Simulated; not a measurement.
## ZrSi₂P₄ (MoSi2N4-type monolayer) by several functionals

All numbers come from an electronic-structure code. The cell comes from a prototype generator: it can be a known phase or a hypothetical one. No magnetic order is allowed.

The cell is ZrSi₂P₄ as a MoSi2N4-type monolayer; cell and atoms were relaxed with r2SCAN. In-plane lattice: a = 3.618 Å, b = 3.618 Å, γ = 120.0°; thickness between the outer nuclei 9.41 Å. Zr is surrounded by 6 P at 2.61 Å; P is surrounded by 1 Si at 2.21 Å and 3 Zr at 2.61 Å; Si is surrounded by 4 P at 2.21–2.29 Å; P is surrounded by 3 Si at 2.29 Å.

```xyz
7
Lattice="3.6180 0.0000 0.0000 -1.8090 3.1333 0.0000 0.0000 0.0000 42.8324" Properties=species:S:1:pos:R:3 pbc="T T F"
Zr    0.0000    0.0000   13.0000
P     0.0000    2.0889   14.5568
P     1.8090    1.0444   11.4432
Si    0.0000    2.0889   16.7657
Si    1.8090    1.0444    9.2343
P     1.8090    1.0444   17.7055
P     0.0000    2.0889    8.2945
```
Two periodic directions, a and b.

Relaxed lattice by functional, symmetry kept:
```
functional   k mesh  a (Å)  thickness (Å)
       PBE  12×12×1  3.611           9.52
    r2SCAN  12×12×1  3.618           9.41
```

Band edges at fixed r2SCAN geometry:
```tsv
level	k mesh	gap (eV)	kind	edges	least direct gap (eV)	rough cost
PBE	12×12×1	none (overlap 1.04)	–	–	–	24 core-seconds
PBE+SOC	12×12×1	none (overlap 1.01)	–	–	–	2.3 core-minutes
r2SCAN	12×12×1	none (overlap 0.98)	–	–	–	40 core-seconds
```
All runs use a smearing of 0.02 eV.
Wave cutoffs: 420 eV, 500 eV (r2SCAN).
Points off the special ones are mesh points or PBE's searched band edges, reused at the other levels.
Costs come from shared machines and give only the order; PBE's includes the band path. The runs had 4 threads of Intel(R) Xeon(R) Platinum 8488C (Sapphire Rapids) (shared host).

With r2SCAN the bands overlap by 0.98 eV (counted from 1, band 20 peaks at Γ and band 21 bottoms out at M): no gap. With PBE+SOC the bands overlap by 1.01 eV (counted from 1, band 40 peaks at Γ and band 41 bottoms out at Γ–M (0.90 of the way from Γ)): no gap.

No level opens a gap, but no hybrid is among them, and semilocal functionals can close a real gap.

Only the levels marked +SOC include spin-orbit coupling.

Overlapping bands make a metal at that level, for which these meshes are coarse; small forces, stresses and energy differences are uncertain.
